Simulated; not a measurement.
## Rh2O3: energy above lowest point and pressure against volume per atom

Equation of state of a cubic crystal from periodic Kohn-Sham density functional theory without spin; pressure corrected for the finite basis. The results are calculated, by a development build.

Cell of the first row (space group Pn-3m, No. 224):
```
Rh2O3
1.0
      4.6770     0.0000     0.0000
      0.0000     4.6770     0.0000
      0.0000     0.0000     4.6770
Rh O
4 6
Direct
  0.25000 0.25000 0.25000
  0.75000 0.75000 0.25000
  0.75000 0.25000 0.75000
  0.25000 0.75000 0.75000
  0.50000 0.00000 0.00000
  0.00000 0.50000 0.00000
  0.00000 0.00000 0.50000
  0.50000 0.50000 0.00000
  0.50000 0.00000 0.50000
  0.00000 0.50000 0.50000
```

Settings of every row: formula Rh2O3; structure type cubic X2O3; functional PBE; spin treatment none; k mesh 23x23x23; occupation method fermi-dirac; occupation width 0.061225619 eV; wave cutoff 420 eV; datasets soft-1 PAW; density cutoff ratio 4.

Limits: a cubic model structure, not a phase known at ambient conditions; no spin polarisation, a magnetic state may lie lower.

```csv
row,volume per atom (Å³),energy above lowest point (meV/atom),pressure (GPa)
1,10.231,30.69,15.989
2,10.448,13.1,10.023
3,10.666,3.16,4.722
4,10.884,0,0.015
5,11.101,2.87,-4.164
6,11.319,?,?
7,11.537,24.09,-11.17
```

Question: what energy above lowest point and pressure should row 6 give?

Worked fit of energy above lowest point. Take u = (V_r/V)^(2/3) − 1 with V_r = 10.775 Å³ an atom, which is twice the finite (Eulerian) strain; such expansions in the strain, on which the Birch-Murnaghan equation of state is built, carry the rest volume and the bulk modulus. The shown rows have u = 0.03514, 0.02076, 0.0068, -0.00669, -0.01967, -0.04453. Least squares give energy above lowest point = 0.771 + 230.67 × u + 17343.1 × u² + 9061 × u³ meV/atom; a parabola predicts inner rows, each left out in turn, worse (root mean square 0.18 against 0.023 meV/atom). The rows lie off it by 0.00, -0.02, 0.02, 0.00, 0.00, 0.00. Its lowest point lies at u = -0.0067, or V = 10.88 Å³ an atom, and the curvature there gives the bulk modulus at fixed shape and fractions, B = (4/9)(1 + u)² E″(u)/V = 222 GPa. The withheld row has u = -0.0323, so the fit gives 0.771 + 230.67 × (-0.0323) + 17343.1 × (-0.0323)² + 9061 × (-0.0323)³ = 11.11 meV/atom.

The calculation gave 11.11 meV/atom. The fit meets it to the printed digit.

Worked fit of pressure. Take u = (V_r/V)^(2/3) − 1 with V_r = 10.775 Å³ an atom, which is twice the finite (Eulerian) strain; such expansions in the strain, on which the Birch-Murnaghan equation of state is built, carry the rest volume and the bulk modulus. The shown rows have u = 0.03514, 0.02076, 0.0068, -0.00669, -0.01967, -0.04453. Least squares give pressure = 2.2987 + 350.777 × u + 1089.39 × u² GPa; a straight line predicts inner rows, each left out in turn, worse (root mean square 0.68 against 0.027 GPa). The rows lie off it by 0.019, -0.027, -0.012, 0.014, 0.016, -0.009 (root mean square 0.017 GPa). The pressure vanishes at u = -0.0067, or V = 10.88 Å³ an atom, and there the bulk modulus at fixed shape and fractions is B = −V dP/dV = (2/3)(1 + u) dP/du = 223 GPa. The withheld row has u = -0.0323, so the fit gives 2.2987 + 350.777 × (-0.0323) + 1089.39 × (-0.0323)² = -7.895 GPa.

The calculation gave -7.876 GPa. The fit lies 0.019 GPa (0.07 % of the column's range) below it; its largest miss of a shown row is 0.027 GPa.
